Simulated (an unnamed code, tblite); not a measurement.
## A script for CaIF (GFN2-xTB)

These are simulated results from tblite 0.8.0, not measurements. The cell was built from a prototype and was relaxed with r2SCAN in plane waves (unnamed code). It may be hypothetical. It is a single sheet, repeated along a and b, with vacuum along c. All runs are without spin polarisation.

The sheet's in-plane cell has a = 3.883 Å, b = 3.883 Å (γ = 120.0°), and its outermost atoms lie 3.10 Å apart along the normal. Ca has 3 F at 2.44 Å and 3 I at 3.10 Å; F has 3 Ca at 2.44 Å and 1 I at 3.10 Å; I has 3 Ca at 3.10 Å and 1 F at 3.10 Å.

tblite solves periodic systems at the zone centre alone, so the script builds a cluster of 3×3×1 conventional cells (27 atoms), which folds in a coarse mesh of k points.

Input script:

```python
import json
from ase import Atoms
from ase.build import make_supercell
from ase.units import Bohr, GPa, Hartree
from tblite.interface import Calculator

atoms = Atoms(['Ca', 'F', 'I'],
              cell=[[3.883278, 0.0, 0.0], [-1.941639, 3.363017, -0.0], [0.0, -0.0, 30.516792]],
              scaled_positions=[[0.333333, 0.666667, 0.307622], [0.666667, 0.333333, 0.339437], [0.666667, 0.333333, 0.2377]],
              pbc=True)
cluster = make_supercell(atoms, [[3, 0, 0], [0, 3, 0], [0, 0, 1]])
calc = Calculator('GFN2-xTB', cluster.numbers, cluster.positions / Bohr, lattice=cluster.cell[:] / Bohr, periodic=cluster.pbc)
calc.set('temperature', 0.02 / Hartree)
calc.set('max-iter', 150)
res = calc.singlepoint()
levels = res.get('orbital-energies') * Hartree
nv = round(res.get('orbital-occupations').sum() / 2)
cells = len(cluster) // len(atoms)
out = {'energy_per_cell': res.get('energy') * Hartree / cells, 'homo': levels[nv - 1], 'lumo': levels[nv],
       'stress': (-res.get('virial') * Hartree / cluster.get_volume() / GPa).tolist(), 'charges': res.get('charges')[:len(atoms)].tolist(), 'electrons': 2 * nv / cells}
json.dump(out, open('results.json', 'w'))
for key, value in out.items():
    print(key, value)
```

Command: `python run.py`.

Output:

```
------------------------------------------------------------
  cycle        total energy    energy error   density error
------------------------------------------------------------
      1     -78.48453538649  -7.8523706E+01   4.7467482E-01
      2     -81.93224716302  -3.4477118E+00   1.1671981E+00
      3     -81.81324736773   1.1899980E-01   1.2494492E+00
      4     -79.74446904037   2.0687783E+00   1.2201425E+00
      5     -74.41563135155   5.3288377E+00   2.1637501E+00
      6     -82.75031248537  -8.3346811E+00   2.9094831E-01
      7     -82.75842593120  -8.1134458E-03   9.2523957E-02
      8     -82.75866155095  -2.3561975E-04   9.0282227E-02
      9     -82.76282508407  -4.1635331E-03   5.9606464E-03
     10     -82.75547383810   7.3512460E-03   4.0637290E-02
     11     -82.76320008906  -7.7262510E-03   1.6073503E-02
     12     -82.76335130140  -1.5121234E-04   1.6138496E-02
     13     -82.76355595172  -2.0465032E-04   1.3479752E-02
     14     -82.76392535761  -3.6940589E-04   4.7522378E-03
     15     -82.76395420571  -2.8848102E-05   2.5639611E-03
     16     -82.76395271160   1.4941037E-06   2.5430223E-03
     17     -82.76394918690   3.5246996E-06   3.0321885E-03
     18     -82.76395862563  -9.4387250E-06   1.7137634E-03
     19     -82.76396196889  -3.3432595E-06   6.4319539E-04
     20     -82.76396238384  -4.1495426E-07   2.4336469E-04
     21     -82.76396243748  -5.3634452E-08   5.7069908E-05
     22     -82.76396243926  -1.7856223E-09   1.4924469E-05
------------------------------------------------------------

energy_per_cell -250.23579231566958
homo -11.418114255367554
lumo -8.72598144488388
stress [[1.0141938980491185, -1.1978960945655935e-05, 3.08485686615393e-06], [-1.1978960945672818e-05, 1.014181053630895, -1.9036951212486548e-06], [3.0848568661663487e-06, -1.903695121267944e-06, 0.09250877258684433]]
charges [0.6882572947555076, -0.4792106868176005, -0.20904572016505554]
electrons 16.0
```

The cycle table is in hartree for the whole cluster, and the lines after it are in eV (the energy for one cell). The printed stress is in GPa and positive in compression, and the pressure is its mean diagonal, here averaged over the vacuum too.

GFN2-xTB gives a gap of 2.69 eV. On the same cell, plane-wave PBE (unnamed code, 12×12×1 k points and the special points) gives a gap of 2.13 eV and r2SCAN a gap of 2.54 eV; on shared hosts these took about 23 and 55 core-seconds on the 3-atom cell. Spin-orbit coupling, left out in all these runs, can cut or reorder the gap by tenths of an eV, up to about 1 eV with Pb or Bi. xTB was fitted to molecules, so gaps, charges and pressures of solids can be far off, and the gap also depends on the size of the cluster.

xTB was fitted mostly to molecules, and a small cluster samples few k points, so gaps, pressures and kinks along a curve can be far from a solid's.

Spin-orbit coupling is left out, which matters wherever the heavy atoms make up the band edges.
